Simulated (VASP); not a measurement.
The system is CrF2.

```xyz
3
Lattice="2.6821 -1.6442 0.0000 2.6821 1.6442 0.0000 -0.0026 0.0000 3.7823" Properties=species:S:1:pos:R:3 pbc="T T T"
Cr    0.0000    0.0000    0.0000
F     3.6893    0.0000    1.0927
F     1.6723    0.0000    2.6896
```

The cell comes from a database or a generator and needn't be the stable form of this composition.

Base run:

| Item | Value |
| --- | --- |
| Program | VASP 6.6.1 |
| Functional | PBE |
| Potentials or basis | VASP PAW PBE potentials, release 64 (Cr_pv, F) |
| Cutoff | 520 eV |
| k mesh | 7 × 7 × 5 |
| Occupations | gaussian, width 0.05 eV |
| Spin | collinear spin, ferromagnetic start |
| Starting moments | [3.0, 0.0, 0.0] μB |
| Hubbard terms | Cr d U = 2 eV |

Its results: band gap on the k mesh 0.85 eV, indirect (least direct gap 1.18 eV); pressure 9.7 GPa; net moment 4.00 μB per cell; site moments Cr +3.74; F +0.03 μB; largest force 1.360 eV/Å.

**Question.** The run is repeated on the same cell with these changes: hubbard terms from Cr d U = 2 eV to Cr d U = 6 eV; further incar settings from ALGO = Fast; EDIFF = 1e-06 to ALGO = Normal; EDIFF = 1e-06; NBANDS = 24. What comes out?

**Answer.** Band gap on the k mesh 2.58 eV, indirect (least direct gap 3.00 eV); pressure 13.4 GPa; net moment 4.00 μB per cell; site moments Cr +3.81; F +0.01 μB; largest force 1.233 eV/Å.

Caveats: an odd mesh through Γ misses points on the zone boundary, where band edges often lie; a cell with one magnetic atom can't hold antiferromagnetic order, which such compounds often take; forces of over 1 eV/Å show positions far from the minimum, so gaps and moduli don't describe the material at rest.

Time and hardware: of two timed runs behind this (PBE+U single point; inputs of 3 atoms), the shorter needed 46 s of wall time and the longer 55 s, on one MPI rank of AMD EPYC 9R45 (Zen 5). Launch command: `mpirun -np 1 vasp_std > vasp.out`. The hosts were shared, so the times are rough.
